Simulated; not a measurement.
**Dy$_{2}$O$_{3}$: phonons across the zone**

Computed with DFT PBE, scalar-relativistic, plane waves, PAW, and for the lanthanide a 4f-in-core norm-conserving potential. Cutoff 630 eV, 6×6×4 k-points (Γ-centred), fixed occupations. No spin polarisation. Phonons by linear response, acoustic sum rule imposed.

The cell, relaxed at this level:
```xyz
5
Lattice="3.6656 0.0000 0.0000 -1.8328 3.1745 0.0000 0.0000 0.0000 5.8786" Properties=species:S:1:pos:R:3 pbc="T T T"
Dy    1.8328    1.0582    4.4048
Dy    0.0000    2.1163    1.4739
O     0.0000    0.0000    0.0000
O     1.8328    1.0582    2.0845
O     0.0000    2.1163    3.7941
```

The structure comes from a generated guess, relaxed at this level; another structure or a mixture of phases may lie lower. The q mesh is coarse, so values between its points are rough.

Force constants from linear response on a 2×2×1 q mesh.

(1) Is the structure dynamically stable on the q mesh?

(2) Give the frequencies (cm⁻¹) at the zone-boundary points of high symmetry (interpolated where a point lies off the q mesh).

Results:

(1) Yes, on this mesh: no mode is imaginary. Between the mesh points the interpolation dips to 8i cm⁻¹.

(2)
```
point                  q                                                 frequencies
    M  0.500 0.000 0.000  76 100 107 109 151 211 218 245 322 329 388 414 488 549 570
    K  0.333 0.333 0.000  71 104 104 136 136 188 251 251 288 368 368 444 520 520 535
    A  0.000 0.000 0.500      52 52 80 93 93 157 193 193 423 423 439 460 494 494 522
    L  0.500 0.000 0.500  71 103 104 116 148 204 243 256 287 350 384 388 487 531 600
    H  0.333 0.333 0.500   94 94 136 145 145 151 283 283 293 327 327 422 530 530 548
```

The lanthanide is trivalent by construction, without f bands, f moments or other valences.

Cost: the PBE phonon run behind this took 77 s of wall time on 3 threads of Intel Xeon 6975P-C (Granite Rapids), with a peak memory of 0.96 GiB. The command was `dft run input.yaml --threads 3 --pin off --max-ram 8448MiB --backend cpu --events-out ev --progress --plain --runs-dir out`. The host was shared with other jobs. The program was a development build.
